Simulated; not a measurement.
Level of theory: DFT PBE, scalar-relativistic, plane waves, PAW. Settings: cutoff 420 eV, Γ-centred meshes spaced at most about 0.3 Å⁻¹, and about 0.25 Å⁻¹ or finer for metals (2π included), Gaussian smearing. No spin polarisation.

These are static total energies at zero pressure.

Problem. Which of these relaxed structures of TaGe3W4 is the lowest in energy?
A.

```
Ta Ge W
1.0
    -4.93903    4.93903    2.58218
     4.93903   -4.93903    2.58218
     4.93903    4.93903   -2.58218
Ta Ge W
2 6 8
Cartesian
  0.0000 4.9390 1.2911
  4.9390 0.0000 1.2911
  0.0000 0.0000 1.2911
  0.0000 0.0000 3.8733
  1.7207 3.2183 0.0000
  6.6597 1.7207 0.0000
  -1.7207 3.2183 2.5822
  3.2183 1.7207 2.5822
  4.2618 -2.6678 2.5822
  2.6678 5.6162 0.0000
  4.2618 2.6678 0.0000
  2.6678 4.2618 2.5822
  0.6772 2.2713 2.5822
  2.2713 0.6772 0.0000
  0.6772 7.6068 0.0000
  2.2713 -0.6772 2.5822
```

B.

```
Ta Ge W
1.0
     3.29291    0.00000    0.00000
     0.00000    3.29291    0.00000
     0.00000    0.00000   11.79239
Ta Ge W
1 3 4
Direct
  0.00000 0.00000 0.00000
  0.50000 0.50000 0.87020
  0.50000 0.50000 0.12980
  0.00000 0.00000 0.50000
  0.00000 0.00000 0.74543
  0.00000 0.00000 0.25457
  0.50000 0.50000 0.62706
  0.50000 0.50000 0.37294
```

C.

```
Ta Ge W
1.0
    -3.34083    3.34083    5.67921
     3.34083   -3.34083    5.67921
     3.34083    3.34083   -5.67921
Ta Ge W
2 6 8
Cartesian
  0.0000 0.0000 0.0000
  0.0000 0.0000 5.6792
  0.9548 2.3860 0.0000
  2.3860 0.9548 5.6792
  -0.9548 2.3860 5.6792
  4.2956 0.9548 0.0000
  0.0000 0.0000 8.5188
  0.0000 0.0000 2.8396
  -0.9968 2.3440 1.7472
  4.3377 0.9968 3.9320
  2.3440 -0.9968 3.9320
  0.9968 4.3377 1.7472
  -0.9968 4.3377 3.9320
  2.3440 0.9968 1.7472
  0.9968 2.3440 3.9320
  4.3377 -0.9968 1.7472
```

D.

```
Ta Ge W
1.0
     7.47973    0.00000    0.00000
    -3.73987    6.47764    0.00000
     0.00000    0.00000    5.22572
Ta Ge W
2 6 8
Direct
  0.00000 0.00000 0.00000
  0.00000 0.00000 0.50000
  0.66273 0.93465 0.25000
  0.27192 0.33727 0.25000
  0.06535 0.72808 0.25000
  0.66273 0.72808 0.75000
  0.06535 0.33727 0.75000
  0.27192 0.93465 0.75000
  0.88893 0.32966 0.25000
  0.44073 0.11107 0.25000
  0.67034 0.55927 0.25000
  0.33333 0.66667 0.00000
  0.33333 0.66667 0.50000
  0.88893 0.55927 0.75000
  0.67034 0.11107 0.75000
  0.44073 0.32966 0.75000
```

Solution. A. The next of these, D, lies 101 meV/atom higher. Forms: A I4/mcm; D P-6c2; B P4/mmm; C I4/mcm. Counting Ge atoms around Ta and W (those within 1.25 times the shortest such distance or 1.15 times the sum of covalent radii, 1.27 where that leaves under three; a plus sign parts nearer from farther groups; a slash parts the counts of unlike sites): A has Ta 4, W 6; D has Ta 6, W 2+3/6; B has Ta 8, W 5; C has Ta 4+2, W 5. A holds Ge–Ge chains (shortest 2.58 Å) (bonds between like non-metal atoms; other contacts aren't counted). All come from invented guesses. Even the lowest of the cells shown lies +0.11 eV/atom against the elements.

For metals, differences of a few meV/atom aren't resolved. These runs have no spin–orbit coupling, which can matter for Ta and W. Cells relaxed within their symmetry can be saddle points. Some types were kept out of the candidates beforehand, so the set may lack a known form.
